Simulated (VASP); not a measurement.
**BaH2 in VASP 6.6.1, single-point calculation**

INCAR

```
NELM = 120
NBANDS = 13
NSW = 0
EDIFF = 1E-7
LASPH = .TRUE.
ISMEAR = -1
IBRION = -1
PREC = Accurate
NELMDL = -8
GGA = CA
ISIF = 2
ENCUT = 520
LWAVE = .FALSE.
LCHARG = .FALSE.
LREAL = .FALSE.
SIGMA = 0.02
```

KPOINTS

```
KPOINTS created by Atomic Simulation Environment
0
Gamma
6 6 6
0 0 0
```

POSCAR

```
Ba H
 1.0000000000000000
    -0.0207000000000000    3.0977999999999999    3.1320999999999999
     3.1522000000000001   -0.1103000000000000    3.2216999999999998
     3.0802000000000000    3.1154000000000002   -0.0383000000000000
 Ba  H
   1   2
Cartesian
  3.1487774800000001 -0.0791928200000000  3.2012410899999999
  1.6539692800000001  1.2966807700000000  1.6452960900000000
  4.9726928099999999  4.8741648000000000  4.5385854600000002
```

The recommended LDA PAW datasets give the neutral cell 12 valence electrons.

Command

```
mpirun -np 1 vasp_std
```

OSZICAR

```
N       E                     dE             d eps       ncg     rms          rms(c)
DAV:   1     0.529788353156E+02    0.52979E+02   -0.51147E+03  2912   0.782E+02
DAV:   2    -0.820960057043E+01   -0.61188E+02   -0.58042E+02  3832   0.141E+02
DAV:   3    -0.113760158553E+02   -0.31664E+01   -0.31512E+01  4055   0.330E+01
DAV:   4    -0.114492996074E+02   -0.73284E-01   -0.73269E-01  3693   0.456E+00
DAV:   5    -0.114507193196E+02   -0.14197E-02   -0.14197E-02  4075   0.506E-01
DAV:   6    -0.114507605640E+02   -0.41244E-04   -0.41244E-04  3661   0.688E-02
DAV:   7    -0.114507620595E+02   -0.14955E-05   -0.14956E-05  3688   0.105E-02
DAV:   8    -0.114507621043E+02   -0.44823E-07   -0.44791E-07  2781   0.176E-03    0.559E+00
DAV:   9    -0.106107456892E+02    0.84002E+00   -0.52008E-01  3332   0.342E+00    0.295E+00
DAV:  10    -0.103944592558E+02    0.21629E+00   -0.62177E-01  3672   0.350E+00    0.782E-01
DAV:  11    -0.104024350441E+02   -0.79758E-02   -0.64003E-02  3307   0.137E+00    0.316E-01
DAV:  12    -0.104005046873E+02    0.19304E-02   -0.10996E-02  3452   0.520E-01    0.199E-01
DAV:  13    -0.104002089085E+02    0.29578E-03   -0.12734E-03  3377   0.187E-01    0.497E-02
DAV:  14    -0.104001505203E+02    0.58388E-04   -0.24854E-04  3647   0.741E-02    0.155E-02
DAV:  15    -0.104001524894E+02   -0.19691E-05   -0.17651E-05  3497   0.233E-02    0.101E-02
DAV:  16    -0.104001526804E+02   -0.19104E-06   -0.36899E-07  3592   0.368E-03    0.525E-03
DAV:  17    -0.104001520661E+02    0.61435E-06   -0.12836E-06  3577   0.575E-03    0.254E-04
DAV:  18    -0.104001520781E+02   -0.12034E-07   -0.11029E-07  2703   0.169E-03
   1 F= -.10400152E+02 E0= -.10400152E+02  d E =-.933325E-10
```

From OUTCAR

```
k-points           NKPTS =    112   k-points in BZ     NKDIM =    112   number of bands    NBANDS=     13

   NELECT =      12.0000    total number of electrons

   dimension x,y,z NGX =    36 NGY =   36 NGZ =   36
   dimension x,y,z NGXF=    72 NGYF=   72 NGZF=   72

  energy-cutoff  :      520.00
  volume of cell :       63.15
      direct lattice vectors                 reciprocal lattice vectors
    -0.020700000  3.097800000  3.132100000    -0.158882610  0.159065520  0.160900981
     3.152200000 -0.110300000  3.221700000     0.156407840 -0.152770369  0.152131060
     3.080200000  3.115400000 -0.038300000     0.163522608  0.157410368 -0.154605830

 k-points in reciprocal lattice and weights: KPOINTS created by Atomic Simulation Env
   0.00000000  0.00000000  0.00000000       0.005
   0.16666667  0.00000000 -0.00000000       0.009
   0.33333333  0.00000000 -0.00000000       0.009
   0.50000000 -0.00000000 -0.00000000       0.005
   0.00000000  0.16666667  0.00000000       0.009
   0.16666667  0.16666667 -0.00000000       0.009
   0.33333333  0.16666667 -0.00000000       0.009
   0.50000000  0.16666667 -0.00000000       0.009
   ...

 E-fermi :   0.5507

 k-point     1 :       0.0000    0.0000    0.0000
  band No.  band energies     occupation
      1     -26.7514      2.00000
      2     -11.8394      2.00000
      3     -11.7297      2.00000
      4     -11.6925      2.00000
      5      -3.6719      2.00000
      6       0.1939      2.00000
      7       2.8242      0.00000
      8       3.3206      0.00000
      9       3.4471      0.00000
     10       5.0649      0.00000
     11       5.2319      0.00000
     12       8.1274      0.00000
     13       9.3511      0.00000

 k-point     2 :       0.1667    0.0000   -0.0000
  band No.  band energies     occupation
      1     -26.7389      2.00000
      2     -11.9255      2.00000
      3     -11.8161      2.00000
      4     -11.7239      2.00000
      5      -3.2534      2.00000
      6      -0.3945      2.00000
      7       3.0246      0.00000
      8       3.4534      0.00000
      9       4.4688      0.00000
     10       4.9066      0.00000
     11       4.9869      0.00000
     12       7.2860      0.00000
     13      10.3235      0.00000

 k-point     3 :       0.3333    0.0000   -0.0000
  band No.  band energies     occupation
      1     -26.7137      2.00000
      2     -12.2116      2.00000
      3     -11.8712      2.00000
      4     -11.7610      2.00000
      5      -2.5893      2.00000
      6      -0.7744      2.00000
      7       2.9956      0.00000
      8       3.5411      0.00000
      9       4.9831      0.00000
     10       5.3322      0.00000
     11       5.5932      0.00000
     12       8.1024      0.00000
     13       8.7988      0.00000

 k-point     4 :       0.5000   -0.0000   -0.0000
  band No.  band energies     occupation
      1     -26.7010      2.00000
      2     -12.3505      2.00000
      3     -11.8916      2.00000
      4     -11.7788      2.00000
      5      -2.4878      2.00000
      6      -0.5173      2.00000
      7       2.8480      0.00000
      8       3.4111      0.00000
      9       5.0112      0.00000
     10       6.2164      0.00000
     11       6.3986      0.00000
     12       7.5130      0.00000
     13       8.9277      0.00000

 ...

  Total       -0.3233894     -0.3453536     -0.3487079      0.0500530      0.7665159      0.5757019
  in kB       -8.2053415     -8.7626383     -8.8477453      1.2699922     19.4487657     14.6072518
  external PRESSURE =      -8.6052417 kB  Pullay stress =       0.0000000 kB

 POSITION                                       TOTAL-FORCE (eV/Angst)
 -----------------------------------------------------------------------------------
      3.14878     -0.07919      3.20124         0.362160     -0.105460      0.222444
      1.65397      1.29668      1.64530         0.013072      0.505581     -0.198323
      4.97269      4.87416      4.53859        -0.375233     -0.400120     -0.024121
 -----------------------------------------------------------------------------------
    total drift:                               -0.000023     -0.000007      0.000031

  FREE ENERGIE OF THE ION-ELECTRON SYSTEM (eV)
  ---------------------------------------------------
  free  energy   TOTEN  =       -10.4001520781 eV

  energy  without entropy=      -10.4001520780  energy(sigma->0) =      -10.40015208
```

It converged. Results: gap between bands v and c on the k mesh 0.74 eV; least direct gap on the k mesh 1.52 eV; pressure -0.9 GPa; largest force 0.55 eV/Å. Band v is the last that the valence electrons fill when counted band by band, and c is the next.

On sound settings LDA gives a gap of 0.74 eV on its mesh and a pressure of -0.9 GPa for the intended cell.

The run took about 42 s on one core of a shared host (Intel Xeon 6975P-C) and held 0.23 GiB at most.
